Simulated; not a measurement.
input.yaml

```yaml
crystal:
  lattice:
    - [3.0519306022, 0.0, 0.0]
    - [0.0, 3.0519306022, 0.0]
    - [0.0, 0.0, 3.0519306022]
  atoms:
    - { symbol: Sn, position: [0.0, 0.0, 0.0] }
hamiltonian:
  xc: r2scan0
  pseudopotentials:
    kind: paw
    paw:
      Sn: "pseudopotentials/Sn.paw"
basis:
  ecutwfc: 500
  fft_grid_basis: typed
kpoints:
  mp_grid: { grid: [5, 5, 5], shift: [0, 0, 0] }
magnetization:
  spin_polarized: false
scf:
  occupations: { method: fermi_dirac, width: 0.1 }
```

and its output:

```
Engine: dft, aarch64-unknown-linux-gnu
Pseudopotentials: kind: paw
Pseudopotential: Sn, paw, valence charge 14, recommended cutoff 500 eV (meta_gga) 
Functional definition: r2SCAN0
  parameter a = 0.25
  parameter k0 = 0.174
  parameter k1 = 0.065
  parameter a1 = 4.9479
  exchange = (1 - a)*r2scan_x(k0 = k0, k1 = k1, a1 = a1) + a*exact_x
  correlation = r2scan_c
Crystal: 1 atoms, lattice volume = 28.427 Å³
Basis set: ecut = 500 eV, 739 PW (Γ), exchange–correlation on 96×96×96 points (64 copies of the dense FFT grid, shifted against one another)
Bands: 11, of which v1, the nominal top of the filled ones, is band 7 counted from 1 (6 counted from 0)
Symmetry: 48 space group operations
Space group: Pm-3m (ITA 221), of the structure as read, at distance tolerance 3.1e-5 Å
k-points: 10 of 125
Non-local potential: Sn, projectors of the file, l = 0: 2, l = 1: 2, l = 2: 2, l = 3: 2
PAW form: soft (Blöchl's): semilocal exchange-correlation on the pseudo side does not see the compensation charge
PAW frozen core: Sn, regenerated for the run's functional, and the local potential with it (the file was generated under x = pbe(κ = 0.804, μ = 0.2195149727645171), c = pbe(β = 0.06672455060314922))
PAW one-centre angular grid: Sn, 590 points (default); XC on 249 of its mesh's 2787 points in the sphere
Initial density: superposition of atomic densities (neutral atoms: chi_scale 0, normalization atom), corrected by the library's trained network
Initial wavefunctions: pseudopotential atomic-orbital guess
Functional: x = r2scan, c = r2scan; τ floored in thin density (d = 2e-4 eV/Å³), warm-up for x = 0.75 r2scan + 0.25 exact, c = r2scan; τ floored in thin density (d = 2e-4 eV/Å³)
SCF iter   1: F=—  HF=-6038.604078 eV  |F-HF|=—  |Δ(HF+E_count)|=         —  Δρ=3.77e-3  dr2=2.08e-3  dr2_τ=7.53e-4  ethr=1.77e-3  ⟨swp⟩=11.4  Hψ=554  notcnv=0
iter 2 solved again at ethr=9.01e-7 eV; its pass at ethr=1.48e-5 eV (dr2=1.26e-4 eV) is discarded
SCF iter   2: F=—  HF=-6038.610380 eV  |F-HF|=—  |Δ(HF+E_count)|=   6.30e-3  Δρ=1.04e-3  dr2=1.26e-4  dr2_τ=9.03e-6  ethr=9.01e-7  ⟨swp⟩=2.5  Hψ=516  notcnv=0
SCF iter   3: F=—  HF=-6038.610461 eV  |F-HF|=—  |Δ(HF+E_count)|=   8.15e-5  Δρ=3.34e-4  dr2=1.27e-5  dr2_τ=8.62e-7  ethr=9.00e-7  ⟨swp⟩=3.0  Hψ=195  notcnv=0
SCF iter   4: F=—  HF=-6038.610475 eV  |F-HF|=—  |Δ(HF+E_count)|=   1.40e-5  Δρ=3.28e-5  dr2=1.52e-7  dr2_τ=3.17e-8  ethr=9.09e-8  ⟨swp⟩=3.7  Hψ=251  notcnv=0
SCF iter   5: F=-6038.610476 eV  HF=-6038.610475 eV  |F-HF|=1.34e-8  |Δ(HF+E_count)|=   1.79e-7  Δρ=9.54e-6  dr2=1.77e-8  dr2_τ=1.54e-9  ethr=1.09e-9  ⟨swp⟩=4.1  Hψ=290  notcnv=0
SCF 1 converged in 5 iterations: F = -6038.610476 eV  dr2 = 1.77e-8
Initial density: handed on by an earlier stage of this run
Initial wavefunctions: those handed on with the density
Functional: x = 0.75 r2scan + 0.25 exact, c = r2scan; τ floored in thin density (d = 2e-4 eV/Å³)
Frozen-core exchange: fock
iter 1 solved again at ethr=1.01e-5 eV; its pass at ethr=1.00e-1 eV (dr2=1.42e-3 eV) is discarded
SCF iter   1: F=—  HF=-6038.446126 eV  |F-HF|=—  |Δ(HF+E_count)|=         —  Δρ=2.82e-3  dr2=1.53e-3  dr2_τ=1.38e-5  ethr=1.01e-5  ⟨swp⟩=5.1  Hψ=652  notcnv=0
SCF iter   2: F=—  HF=-6038.445805 eV  |F-HF|=—  |Δ(HF+E_count)|=   3.21e-4  Δρ=1.04e-3  dr2=3.79e-4  dr2_τ=4.24e-6  ethr=9.91e-6  ⟨swp⟩=2.0  Hψ=177  notcnv=0
SCF iter   3: F=—  HF=-6038.447224 eV  |F-HF|=—  |Δ(HF+E_count)|=   1.42e-3  Δρ=6.02e-4  dr2=6.90e-5  dr2_τ=1.51e-6  ethr=1.67e-6  ⟨swp⟩=4.0  Hψ=237  notcnv=0
SCF iter   4: F=—  HF=-6038.447220 eV  |F-HF|=—  |Δ(HF+E_count)|=   3.84e-6  Δρ=6.90e-5  dr2=3.75e-6  dr2_τ=1.28e-8  ethr=4.51e-7  ⟨swp⟩=2.9  Hψ=201  notcnv=0
SCF iter   5: F=-6038.447242 eV  HF=-6038.447242 eV  |F-HF|=2.65e-8  |Δ(HF+E_count)|=   2.21e-5  Δρ=6.24e-5  dr2=7.22e-7  dr2_τ=8.45e-9  ethr=5.15e-9  ⟨swp⟩=4.4  Hψ=406  notcnv=0
SCF 2 stopped early in 5 iterations: F = -6038.447242 eV  dr2 = 7.22e-7
hybrid outer 1: dexx = +1.534e-3 eV, tail = 1.35e-5 eV
Frozen-core exchange: fock
SCF iter   1: F=—  HF=-6038.447178 eV  |F-HF|=—  |Δ(HF+E_count)|=         —  Δρ=1.75e-5  dr2=6.23e-8  dr2_τ=1.48e-9  ethr=4.82e-7  ⟨swp⟩=4.0  Hψ=259  notcnv=0
SCF iter   2: F=-6038.447179 eV  HF=-6038.447179 eV  |F-HF|=1.24e-9  |Δ(HF+E_count)|=   3.59e-7  Δρ=8.06e-6  dr2=3.29e-8  dr2_τ=4.28e-10  ethr=3.14e-10  ⟨swp⟩=4.5  Hψ=342  notcnv=0
SCF 3 converged in 2 iterations: F = -6038.447179 eV  dr2 = 3.29e-8
hybrid outer 2: dexx = +1.134e-7 eV, tail = 7.68e-8 eV, Δε = 3.03e-3 eV (about 4.14e-4 eV left of the loop's levels)
hybrid SCF converged: 2 outer / 7 inner (+5 warm-up), last move |dexx| = 1.13e-7 eV, tail = 7.68e-8 eV
Stability not checked: this state was not tested for a lower state beside it, because the functional holds exact exchange (a hybrid, or Hartree-Fock), whose exchange loop this test does not read (fock_operator; see scf.lower_state_search)
Free energy (F): -6038.447179 eV
Frozen-core exchange: fock
Harris-Foulkes:  -6038.447179 eV  (|F-HF|=1.24e-9)
Internal energy: -6038.440511 eV  (E = F + TS)
E sigma→0 (E₀):  -6038.443845 eV
Entropy (-TS):   -0.006668 eV (-6.668 meV/atom)
Fermi energy:    9.266417 eV
--- Per-component energies (eV) ---
  E_band       = -130.065926
  E_kinetic    = 185.936530
  E_local      = -900.081109  (includes V_loc(G=0)·N_el)
  E_nonlocal   = -33.870538
  E_hartree    = 554.426585
  E_xc         = -287.321555
  E_vxc        = -80.410874  (∫ρ·V_xc dr)
  E_exx        = -41.932252  (= α·E_x^exact, valence–valence)
  E_paw        = -4204.445049  (= ΣΔE_a)
  E_vpaw       = -331.379710  (= ΣTr[D̂ρ^β])
  E_aug_tail   = -0.000000  (compensation charges beyond the density's cutoff)
  E_vtau       = 4.754891  (kinetic-family band-sum trace: ∫τ·v_τ [+ j·A + Jᵃ·Aᵃ] dr)
  E_ewald      = -1311.922238
  E_core_change = 0.769115  (= ΣΔE_core)
  E_smearing   = -0.006668  (= −TS)
  E_closure    = -0.000000  (closes the sum)
  Σ components = -6038.447179   (vs F -6038.447179, Δ=-9.09e-13)
--- Band table (eV; the first three rows and the last of 10) ---
  k-point 0: bands = ["-15.0203", "-15.0203", "-14.5724", "-14.5724", "-14.5724", "-3.1852", "16.5155", "16.5155", "16.5155"]
  k-point 1: bands = ["-15.0124", "-14.9018", "-14.6131", "-14.6131", "-14.5691", "-2.4295", "11.2693", "17.2550", "17.2550"]
  k-point 2: bands = ["-14.9996", "-14.7091", "-14.6786", "-14.6786", "-14.5637", "-0.3222", "5.2223", "18.9766", "18.9766"]
  k-point 9: bands = ["-14.8041", "-14.8013", "-14.8013", "-14.4917", "-14.4917", "5.6134", "10.3074", "10.3074", "12.3650"]
  guard bands above this table: 2 of the run's 11 bands. The solve was not asked for them (output.publish_guard_bands: true or output.eigenvalues: true publishes all)
```

Command:

```sh
dft run input.yaml --threads 4 --pin off --max-ram 8192MiB --backend cpu --events-out ev --progress --plain --runs-dir out
```

On 4 threads of Arm Neoverse V1 (shared host) this took about 3.4 s of wall time and 9.9 s of CPU time, with 0.72 GiB at the peak.
